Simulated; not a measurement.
A 12-atom cell of SnGe3O8 built on tetragonal HfO2 (relaxed group Pmm2) (no longer in that coordination), relaxed with r2SCAN. Space group Pmm2 (No. 25), orthorhombic; a = 3.640 Å, b = 6.006 Å, c = 5.922 Å in the conventional setting, 10.79 Å³ an atom. Ge has 6 O at 1.76–2.14 Å; Ge has 6 O at 1.77–2.19 Å; O has 1 Ge at 1.76 Å and 1 Sn at 1.92 Å; O has 2 Ge at 1.77 Å; O has 4 Ge at 1.92–2.19 Å; O has 3 Ge at 1.93–2.14 Å and 1 Sn at 2.36 Å; Sn has 6 O at 1.92–2.36 Å; O has 2 Ge at 1.81 Å (further sites aren't listed).

4 runs of the program on this cell differ in the functional (and in the settings that go with it). Levels are in eV from each run's valence top; v1 is the last filled band, c1 the first empty one.

Run A, mean stress -1.5 GPa (compression positive):
```
point     v2     v1    c1    c2
    Γ  -0.24  -0.13  3.56  5.85
    X  -0.56  -0.32  6.52  6.76
    S  -0.92  -0.77  7.76  8.04
    Y  -0.36  -0.19  5.63  5.77
    Z  -0.69  -0.36  4.91  5.86
    U  -0.31  -0.21  6.70  6.95
```

Run B, mean stress +8.9 GPa (compression positive):
```
point     v2     v1    c1    c2
    Γ  -0.21  -0.21  1.87  4.03
    X  -0.55  -0.29  4.58  4.83
    S  -0.89  -0.68  5.75  5.98
    Y  -0.29  -0.26  3.85  3.95
    Z  -0.63  -0.29  3.20  4.06
    U  -0.32  -0.19  4.74  5.00
```

Run C, mean stress -1.6 GPa (compression positive):
```
point     v2     v1    c1    c2
    Γ  -0.24  -0.12  4.28  6.61
    X  -0.56  -0.32  7.28  7.53
    S  -0.93  -0.78  8.54  8.81
    Y  -0.36  -0.19  6.39  6.53
    Z  -0.69  -0.37  5.67  6.63
    U  -0.31  -0.22  7.47  7.72
```

Run D, mean stress 0.0 GPa (compression positive):
```
point     v2     v1    c1    c2
    Γ  -0.22  -0.19  2.44  4.65
    X  -0.57  -0.30  5.26  5.51
    S  -0.90  -0.69  6.44  6.70
    Y  -0.30  -0.25  4.44  4.56
    Z  -0.66  -0.30  3.76  4.67
    U  -0.30  -0.19  5.42  5.68
```

Q: Match the runs to PBE, r2SCAN, HSE06, PBE0.

A: A is HSE06, B is PBE, C is PBE0, D is r2SCAN. In order of the gap: PBE 1.87, r2SCAN 2.44, HSE06 3.56, PBE0 4.28 eV. The stress vanishes for r2SCAN, which relaxed the cell.

The calculation is spin-unpolarised, and the structure need not be a phase that has been made.

No spin-orbit coupling is included; it can move band edges with weight on the heavy atoms by tenths of an eV.

The stress of a hybrid is loosely converged in these runs.

The meshes of the hybrids are coarse, so their gaps aren't converged to the digits shown.

Wall times with 12 atoms in the input: PBE band structure, 8.2 s; r2SCAN single point, 8.8 s; r2SCAN relaxation, 45 s; HSE06 single point, 82 s; PBE0 single point, 99 s; PBE relaxation, 2.2 min. They ran on one NVIDIA H100 GPU, with 2 threads of AMD EPYC 7R13 (Zen 3). The times give a sense of scale, and aren't a controlled comparison. The hosts were shared, and the program was a development build.
